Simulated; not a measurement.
Computed with DFT PBE, scalar-relativistic, plane waves, PAW. All cells share a 420 eV cutoff and Γ-centred k meshes spaced about 0.3 Å⁻¹ or finer (0.25 for metals, 2π included). No spin polarisation.

This relaxed Mg7Te cell comes from a structure search over trial cells.

```
Mg Te
1.0
     0.00000    4.55185    4.55185
     4.55185    0.00000    4.55185
     4.55185    4.55185    0.00000
Mg Te
7 1
Direct
  0.50000 0.00000 0.50000
  0.50000 0.00000 0.00000
  0.50000 0.50000 0.00000
  0.00000 0.50000 0.00000
  0.00000 0.50000 0.50000
  0.00000 0.00000 0.50000
  0.00000 0.00000 0.00000
  0.50000 0.50000 0.50000
```

Question: Does it survive phonon and random-displacement tests?

Answer: As far as tested, yes. The phonons at Γ show no imaginary mode. (Phonon run: 6×6×6 k mesh, Gaussian smearing of 0.10 eV.) After random moves of the atoms it relaxes back. Other q points weren't tested. The optical modes at Γ run from 57 to 240 cm⁻¹. Mg on a site of symmetry mmm is surrounded by 10 Mg at 3.22 Å and 2 Te at 3.22 Å; Mg on a site of symmetry m-3m has 12 Mg at 3.22 Å; around Te lie 12 Mg at 3.22 Å.

These runs have no spin–orbit coupling, which can matter for Te. Phonons of metals hang on the k mesh and the smearing.

Wall-clock times, where recorded: PBE cell relaxation (8 atoms), 13 s on one thread; PBE phonon run, 71 s on 3 threads. They ran on Intel Xeon 6975P-C (Granite Rapids). The times give a sense of scale, and aren't a controlled comparison. The hosts were shared with other jobs. The program was a development build.
